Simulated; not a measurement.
## NbO in the CsCl-type structure

Method: PBEsol, scalar-relativistic; collinear spin; PAW, 420 eV, Γ-centred 12×12×12 mesh, 0.05 eV Gaussian smearing. The datasets are the program's generated set soft_2.

```yaml
crystal:
  lattice:
    - [2.77563, 0.00000, 0.00000]
    - [0.00000, 2.77563, 0.00000]
    - [0.00000, 0.00000, 2.77563]
  atoms:
    - { symbol: Nb, position: [0.00000, 0.00000, 0.00000] }
    - { symbol: O, position: [0.50000, 0.50000, 0.50000] }
```

The structure was built from a prototype; whether the compound forms in it isn't claimed.

Magnetic state: non-magnetic, site spin moments none.

**Question.** Which orbitals carry the states at the Fermi level, and how many states are there?

**Answer.** Within 0.1 eV of it: Nb 4d 83 %, O 2s 8 % (shares among the projected shells). The density of states at the Fermi level is about 1.5 states/eV per cell, averaged over 0.3 eV.

Density of states (tetrahedra, averaged over 0.3 eV; states/eV per cell of 2 atoms; energy in eV from the Fermi level; projections on Löwdin-orthogonalised atomic orbitals, summed over sites):

```csv
E,total,Nb 4d up,Nb 4d down,O 2p,O 2s,Nb 5s
-6.70,1.32,0.11,0.11,1.04,0.01,0.02
-6.40,1.50,0.11,0.11,1.21,0.01,0.02
-6.10,2.75,0.17,0.17,2.34,0.01,0.02
-5.80,1.31,0.07,0.07,1.14,0.01,0.00
-5.50,0.32,0.01,0.01,0.29,0.00,0.00
-5.20,0.05,0.00,0.00,0.04,0.00,0.00
-4.90,0.00,0.00,0.00,0.00,0.00,0.00
-4.60,0.03,0.01,0.01,0.00,0.00,0.00
-4.30,0.13,0.06,0.06,0.01,0.00,0.00
-4.00,0.23,0.11,0.11,0.02,0.00,0.00
-3.70,0.43,0.20,0.20,0.02,0.00,0.00
-3.40,0.57,0.27,0.27,0.03,0.00,0.00
-3.10,0.70,0.32,0.32,0.04,0.00,0.00
-2.80,1.19,0.54,0.54,0.07,0.00,0.01
-2.50,0.92,0.42,0.42,0.05,0.00,0.01
-2.20,0.62,0.28,0.28,0.04,0.00,0.01
-1.90,0.52,0.24,0.24,0.03,0.00,0.01
-1.60,0.45,0.20,0.20,0.03,0.00,0.01
-1.30,0.50,0.22,0.22,0.03,0.02,0.01
-1.00,0.58,0.24,0.24,0.04,0.03,0.01
-0.70,0.74,0.30,0.30,0.05,0.06,0.01
-0.40,1.23,0.49,0.49,0.08,0.12,0.01
-0.10,1.66,0.67,0.67,0.10,0.14,0.02
0.20,1.15,0.47,0.47,0.09,0.07,0.02
0.50,2.18,0.94,0.94,0.13,0.08,0.05
0.80,2.49,1.05,1.05,0.19,0.08,0.06
1.10,1.86,0.70,0.70,0.20,0.10,0.09
1.40,1.87,0.69,0.69,0.26,0.08,0.09
1.70,1.71,0.67,0.67,0.28,0.03,0.03
2.00,2.10,0.82,0.82,0.38,0.02,0.02
2.30,3.52,1.36,1.36,0.73,0.01,0.02
2.60,2.76,1.09,1.09,0.53,0.01,0.02
2.90,1.54,0.67,0.67,0.16,0.01,0.02
3.20,0.61,0.25,0.25,0.07,0.00,0.02
3.50,0.46,0.17,0.17,0.05,0.01,0.04
3.80,0.44,0.15,0.15,0.05,0.01,0.06
4.10,0.43,0.13,0.13,0.05,0.01,0.09
```

The calculation's cell holds 19 valence electrons, an odd number. Without magnetic order each band takes two, so one stays part-filled and the crystal must be a metal. (Only strong correlation, outside this picture, could make a Mott insulator of it.)

The starting moments died out; a magnetic state reached from other starts isn't excluded. A displaced or strained copy of the relaxed cell lay 2.5 meV/atom lower, so the structure isn't a true minimum at this level, unless the mesh, which matters in a metal, makes it so.

Of two timed runs behind this (inputs of 2 atoms), the shorter took 12 s of wall time and the longer 18 s, on 4 threads of Intel Xeon at 2.5 GHz (Skylake/Cascade Lake). For example: PBEsol single point, 18 s. Launch command: `dft run input.yaml --threads 4 --pin off --max-ram 4096MiB --backend cpu --events-out ev --progress --plain --runs-dir out`. The hosts were shared, so the times are rough. The program was a development build.
